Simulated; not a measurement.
## GaF: band structure with revPBE

GaF:

```xyz
2
Lattice="0.0000 2.5770 2.5770 2.5770 0.0000 2.5770 2.5770 2.5770 0.0000" Properties=species:S:1:pos:R:3 pbc="T T T"
Ga    1.2885    1.2885    1.2885
F     0.0000    0.0000    0.0000
```

The cell was built by a generator and needn't be a form met in nature.

```json
{
 "Program": "unnamed code",
 "Task": "band structure",
 "Functional": "revPBE",
 "Potentials or basis": "built-in PAW",
 "Cutoff": "420 eV (not typed: the program's choice for these potentials)",
 "k mesh": "9 × 9 × 9",
 "Occupations": "fermi-dirac, width 0.05 eV",
 "Spin": "no spin polarisation",
 "Path": "[[\"G\", \"X\", \"W\", \"K\", \"G\", \"L\", \"U\", \"W\", \"L\", \"K\"], [\"U\", \"X\"]]",
 "Points for each segment of the path": "14"
}
```

```
Pressure                : 16.5 GPa
Band gap on the k mesh  : 1.03 eV, direct
Band gap along the path : 0.80 eV, direct
```

Levels at the corners of the path, in eV from the valence-band top:
```
point  band 8  band 9  band 10  band 11  band 12  band 13
    Γ   -5.61   -5.61    -5.36     6.69     6.69     6.69
    X   -6.27   -6.27     0.00     0.80     6.28     6.28
    W   -6.51   -6.40    -0.01     2.14     4.07     5.02
    K   -6.62   -6.13    -0.15     1.75     4.09     6.38
    Γ   -5.61   -5.61    -5.36     6.69     6.69     6.69
    L   -5.84   -5.84    -1.62     1.72     6.56     6.56
    U   -6.62   -6.13    -0.15     1.75     4.09     6.38
    W   -6.51   -6.40    -0.01     2.14     4.07     5.02
    L   -5.84   -5.84    -1.62     1.72     6.56     6.56
    K   -6.62   -6.13    -0.15     1.75     4.09     6.38
    U   -6.62   -6.13    -0.15     1.75     4.09     6.38
    X   -6.27   -6.27     0.00     0.80     6.28     6.28
```

It took 2.1 s on 2 threads of Arm Neoverse V2, with other jobs on the host, peak memory 0.31 GiB.

Caveat: the k mesh misses the band edges, so the gap on the mesh is wider than the one along the path; so large a pressure means that the cell lies far from this level's equilibrium, or that cutoff or potentials fall short; the pressure holds a Pulay correction of +0.3 GPa for the finite cutoff; the PAW data sets come from PBE, with cores solved anew for the run's functional, which leaves a small shift of forces and pressure. A hybrid or GW would open this gap; revPBE tends to underestimate it.
